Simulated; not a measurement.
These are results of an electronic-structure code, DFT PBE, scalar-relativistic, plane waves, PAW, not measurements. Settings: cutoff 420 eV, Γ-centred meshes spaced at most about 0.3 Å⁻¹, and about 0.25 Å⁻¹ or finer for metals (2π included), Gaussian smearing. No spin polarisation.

These are static total energies at zero pressure.

Two relaxed structures of Sb₃Pb:

A.

```cif
data_structure
_symmetry_space_group_name_H-M 'Fm-3m'
_symmetry_Int_Tables_number 225
_cell_length_a 7.6994
_cell_length_b 7.6994
_cell_length_c 7.6994
_cell_angle_alpha 90.000
_cell_angle_beta 90.000
_cell_angle_gamma 90.000
_cell_volume 456.43
loop_
_atom_site_label
_atom_site_type_symbol
_atom_site_symmetry_multiplicity
_atom_site_Wyckoff_symbol
_atom_site_fract_x
_atom_site_fract_y
_atom_site_fract_z
_atom_site_occupancy
Sb1 Sb 4 b 0.50000 0.00000 0.00000 1
Sb2 Sb 8 c 0.25000 0.75000 0.75000 1
Pb1 Pb 4 a 0.00000 0.00000 0.00000 1
```

B.

```cif
data_structure
_symmetry_space_group_name_H-M 'P6_3/mmc'
_symmetry_Int_Tables_number 194
_cell_length_a 6.7701
_cell_length_b 6.7701
_cell_length_c 5.8224
_cell_angle_alpha 90.000
_cell_angle_beta 90.000
_cell_angle_gamma 120.000
_cell_volume 231.11
loop_
_atom_site_label
_atom_site_type_symbol
_atom_site_symmetry_multiplicity
_atom_site_Wyckoff_symbol
_atom_site_fract_x
_atom_site_fract_y
_atom_site_fract_z
_atom_site_occupancy
Sb1 Sb 6 h 0.32290 0.16145 0.75000 1
Pb1 Pb 2 d 0.66667 0.33333 0.25000 1
```

Question: Which form is favoured at zero pressure, and by what margin per atom?

Answer: B is lower, by 10 meV/atom. A has the BiF3 (D0_3) type, space group Fm-3m (No. 225), 28.5 Å³/atom and no gap on its mesh; B has the Ni3Sn (D0_19) type, space group P6_3/mmc (No. 194), 28.9 Å³/atom and no gap. Counting Sb atoms around Pb (those within 1.25 times the shortest such distance or 1.15 times the sum of covalent radii; a plus sign parts nearer from farther groups; the shortest distance is added where it is long for a bond), A has Pb 8+6 and B has Pb 12 from 3.4 Å. Even the lower one lies +0.18 eV/atom against the reference forms of the elements (uncorrected), so neither is stable at this level. In A, around Sb on a site of symmetry m-3m lie 8 Sb at 3.33 Å and 6 Pb at 3.85 Å; Sb on a site of symmetry -43m is surrounded by 4 Pb at 3.33 Å, 4 Sb at 3.33 Å and 6 Sb at 3.85 Å; Pb is surrounded by 8 Sb at 3.33 Å and 6 Sb at 3.85 Å. In B, Sb has 8 Sb at 3.28–3.49 Å and 4 Pb at 3.39–3.54 Å; around Pb lie 12 Sb at 3.39–3.54 Å. Origin: A, invented; B, reached from a Materials Project cell. The lowest form computed isn't among them: it has space group Im-3m (No. 229), 31.2 Å³/atom and lies 118 meV/atom below the best shown.

The k mesh leaves some 4 meV/atom of noise in the energy of each metallic cell. These runs have no spin–orbit coupling, which can matter for Pb and Sb. Cells relaxed within their symmetry can be saddle points. Some structure types and database cells were kept out of the candidates from the start, so a known form may be missing.
